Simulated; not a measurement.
## Calculated core-level photoemission for PbSO4

Cell: an entry of the Crystallography Open Database (COD), ions relaxed with PBE at fixed cell; a hole's nearest image is 5.4 Å away.

Space group Pnma (No. 62); a = 8.5160, b = 5.3990, c = 6.9890 Å.

```csv
site,Wyckoff,site symmetry,x,y,z
Pb1,4c,.m.,0.1885,0.2500,0.1673
S5,4c,.m.,0.4363,0.7500,0.1842
O9,4c,.m.,0.3053,0.7500,0.0418
O13,4c,.m.,0.5931,0.7500,0.0943
O17,8d,1,0.4193,0.9760,0.3096
```

One atom of each set is listed.

The numbers come from a DFT calculation (PBE, plane waves and PAW, scalar-relativistic, 420 eV cutoff, Γ-centred 3×4×3 k-points, fixed occupations).

Each value is a total-energy difference between the cell with one core hole and the ground state (ΔSCF), counted from the top of the valence band. The cell with the hole is spin-polarised, as the shell with the hole is left with one unpaired spin. The periodic images are corrected with the calculated ε∞ = 3.81, 3.71, 3.73.

Problem. What binding energies does the calculation give for Pb 4f, S 2p, O 1s?

Solution. 

```tsv
line	atom	first shell	E_B (eV)	shift from the lowest of its kind (eV)	j = l + ½ / j = l − ½ (eV)
Pb 4f	1	12 O at 2.61–3.27 Å	137.5	–	135.4 / 140.2
S 2p	5	4 O at 1.48–1.51 Å	166.1	–	165.7 / 166.9
O 1s	9	1 S at 1.50 Å; also 3 Pb at 2.62–3.01 Å	528.8	0.01	–
O 1s	13	1 S at 1.48 Å; also 3 Pb at 2.61–3.27 Å	528.8	0.00	–
O 1s	17	1 S at 1.51 Å; also 3 Pb at 2.65–2.93 Å	528.8	0.06	–
```

For p, d and f shells E_B is the weighted mean of the two lines, whose splitting comes from the free atom's Dirac orbitals.

The program doubts some values: the potential far from the hole hasn't levelled off. Shifts between sites are good to a few tenths of an eV; absolute PBE values can be off by an eV or more, and the 3d and 4f lines of heavy atoms by several eV. Multiplets, satellites and widths aren't calculated.

The run took 2.3 min of wall time (8.7 min of CPU time) and 1.7 GiB at its peak, on 4 threads of Intel Xeon 6975P-C (Granite Rapids) (x86_64; 30 cores open to the job, memory cap 8.0 GiB, no GPU), a shared host with a load of 0.5 a core.
